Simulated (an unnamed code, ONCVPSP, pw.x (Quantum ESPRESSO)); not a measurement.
# titanium (Ti): does the ONCV potential hold in the solid?

- Element: Ti
- Generator: ONCVPSP 4.0.1.1 (patched build)
- Type: optimised norm-conserving Vanderbilt (ONCV)
- Functional: LDA (Perdew-Wang 92)
- Relativity: scalar-relativistic
- Frozen core: [Ne]
- Valence charge: 12
- Reference configuration: 3s2 3p6 3d3 4s1
- Partial waves: 3s+4s: rc 2.05 bohr, ncon 4, nbas 7, qcut 7.3 1/bohr, 2 projectors; 3p: rc 1.60 bohr, ncon 4, nbas 8, qcut 9.4 1/bohr, 2 projectors, debl 1.6 Ha; 3d: rc 2.10 bohr, ncon 5, nbas 10, qcut 7.9 1/bohr, 2 projectors, debl 1 Ha
- Local potential: polynomial inside 1.40 bohr (lpopt 1, dvloc0 -1 Ha)
- Core correction: Teter function fitted to the true core (icmod 2), fcfact 0.3

Crystal test: bcc Ti in pw.x 7.5, no spin, 15³ k-points, Fermi–Dirac smearing 0.01 Ry, cutoffs 65/260 Ry. The reference is all-electron LAPW (unnamed code) with the same functional, mesh and smearing; V0 and B0 come from Birch–Murnaghan fits to the pressures at five volumes. Errors are pseudo minus all-electron; Δ is the rms difference of the E(V) curves that follow from these fits, minima aligned, over ±6 % about the mean V0. Mesh and smearing are coarse, so the numbers serve the comparison and aren't converged zero-temperature values; the lattice is a test structure that the element need not adopt.

```
V (Å³/atom)  P all-electron (GPa)  P pseudo (GPa)
     15.124                  6.96            7.57
     15.522                  3.47            4.05
     15.920                  0.34            0.88
     16.318                 -2.48           -1.98
     16.716                 -5.00           -4.55
```

All-electron: a0 = 3.173 Å (V0 = 15.97 Å³/atom), B0 = 117.6 GPa.

Pseudopotential: mean pressure error (GPa): +0.53; a0 (Å): 3.177; a0 error (%): +0.15; B0 error (%): -0.0; Δ (meV/atom): 1.8. Atomic configuration tests: 2 of 4 tests not solved or not reliable.

**Question.** At the middle volume, how do free energy and pressure move when the wave cutoff is lowered (ecutrho kept at four times it)?

**Answer.**

```
cutoff (Ry)  shift of F (meV/atom)  shift of P (GPa)
         29                +4812.7           -159.04
         39                 +727.2            -40.85
         52                  +27.2             -2.69
```

Input at the middle volume:

```
&control
  calculation='scf', prefix='x', pseudo_dir='./', outdir='./tmp', tstress=.true., disk_io='low'
/
&system
  ibrav=0, nat=1, ntyp=1, ecutwfc=65, ecutrho=260, nbnd=14,
  occupations='smearing', smearing='fd', degauss=0.01
/
&electrons
  conv_thr=1e-09, mixing_beta=0.4, electron_maxstep=70
/
ATOMIC_SPECIES
Ti 1.0 Ti.UPF
CELL_PARAMETERS angstrom
  -1.58475096 1.58475096 1.58475096
  1.58475096 -1.58475096 1.58475096
  1.58475096 1.58475096 -1.58475096
ATOMIC_POSITIONS crystal
Ti 0.0000 0.0000 0.0000
K_POINTS automatic
15 15 15 0 0 0
```

```bash
pw.x < Ti.scf.in > Ti.scf.out
```

Lines of the output:

```
Message from routine setup:
     using ibrav=0 with symmetry is DISCOURAGED, use correct ibrav instead
     lattice parameter (alat)  =       5.1871  a.u.
     unit-cell volume          =     107.4335 (a.u.)^3
     number of electrons       =        12.00
     number of Kohn-Sham states=           14
     kinetic-energy cutoff     =      65.0000  Ry
     charge density cutoff     =     260.0000  Ry
     scf convergence threshold =      1.0E-09
     Exchange-correlation= SLA  PW   NOGX NOGC
     number of k points=   120  Fermi-Dirac smearing, width (Ry)=  0.0100
     iteration #  1     ecut=    65.00 Ry     beta= 0.40
     total energy              =    -124.22182521 Ry
     estimated scf accuracy    <       0.18344215 Ry
     iteration #  2     ecut=    65.00 Ry     beta= 0.40
     total energy              =    -124.24433389 Ry
     estimated scf accuracy    <       0.00680407 Ry
     iteration #  3     ecut=    65.00 Ry     beta= 0.40
     total energy              =    -124.24468171 Ry
     estimated scf accuracy    <       0.00088454 Ry
     iteration #  4     ecut=    65.00 Ry     beta= 0.40
     total energy              =    -124.24475726 Ry
     estimated scf accuracy    <       0.00004617 Ry
     iteration #  5     ecut=    65.00 Ry     beta= 0.40
     total energy              =    -124.24476980 Ry
     estimated scf accuracy    <       0.00000848 Ry
     iteration #  6     ecut=    65.00 Ry     beta= 0.40
     total energy              =    -124.24477148 Ry
     estimated scf accuracy    <       0.00000015 Ry
     iteration #  7     ecut=    65.00 Ry     beta= 0.40
     total energy              =    -124.24477151 Ry
     estimated scf accuracy    <          3.6E-09 Ry
     iteration #  8     ecut=    65.00 Ry     beta= 0.40
     the Fermi energy is    14.2633 ev
!    total energy              =    -124.24477151 Ry
     estimated scf accuracy    <          7.5E-11 Ry
     smearing contrib. (-TS)   =      -0.00911991 Ry
     The total energy is F=E-TS. E is the sum of the following terms:
     one-electron contribution =     -36.88706288 Ry
     hartree contribution      =      23.34031992 Ry
     xc contribution           =     -23.19405248 Ry
     ewald contribution        =     -87.49485615 Ry
     convergence has been achieved in   8 iterations
          total   stress  (Ry/bohr**3)                   (kbar)     P=        8.75
```

The run at the middle volume (120 k-points, 8 iterations) took about 35 s on one core of a shared host (Neoverse-N1, 64 threads, 124 GiB, load 58).
